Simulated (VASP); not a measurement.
The system is Ni5C2, a slab with vacuum.

```
Ni C
1.0
     2.49200    0.00000    0.00000
    -1.24600    2.15814    0.00000
     0.00000    0.00000   23.08600
Ni C
5 2
Direct
  0.00000 0.00000 0.28156
  0.33333 0.66667 0.36966
  0.66667 0.33333 0.45777
  0.00000 0.00000 0.54587
  0.33333 0.66667 0.63398
  0.33333 0.66667 0.71844
  0.66667 0.33333 0.71844
```

The cell was built by a generator and needn't be a form met in nature.

Base run:

| Quantity | Value |
| --- | --- |
| Program | VASP 6.6.1 |
| Functional | vdW-DF |
| Potentials or basis | VASP PAW PBE potentials, release 64 (Ni, C) |
| Cutoff | 520 eV |
| k mesh | 12 × 12 × 1 |
| Occupations | fermi-dirac, width 0.05 eV |
| Spin | collinear spin, ferromagnetic start |
| Starting moments | [1.0, 1.0, 1.0, 1.0, 1.0, 0.0, 0.0] μB |

Its results: band gap on the k mesh none (metal or under the smearing width); net moment 2.75 μB per cell; site moments Ni +0.61, +0.64, +0.59, +0.53, +0.41; C -0.02, +0.04 μB; largest force 1.221 eV/Å.

Task: After a change of settings the same cell gave: band gap on the k mesh none (metal or under the smearing width); net moment 2.62 μB per cell; site moments Ni +0.58, +0.61, +0.56, +0.49, +0.40; C -0.02, +0.04 μB; largest force 1.392 eV/Å. Which change was it?
A. functional from vdW-DF to vdW-DF2
B. functional from vdW-DF to rev-vdW-DF2
C. functional from vdW-DF to optB86b-vdW

Result: A.

Caveats: the PAW data sets were made with another functional, which shifts forces and pressure a little.

Run times: 5 timed runs behind this (inputs of 7 atoms) needed 12 to 20 min of wall time each (median 16 min), on one MPI rank of Intel Xeon Platinum 8488C (Sapphire Rapids). Among them: vdW-DF2 single point, 12 min; optB86b-vdW single point, 15 min; rev-vdW-DF2 single point, 16 min; vdW-DF single point, 16 min. Launch command: `mpirun -np 1 vasp_std > vasp.out`. The times give a sense of scale, and aren't a controlled comparison. The hosts were shared, so the times are rough.
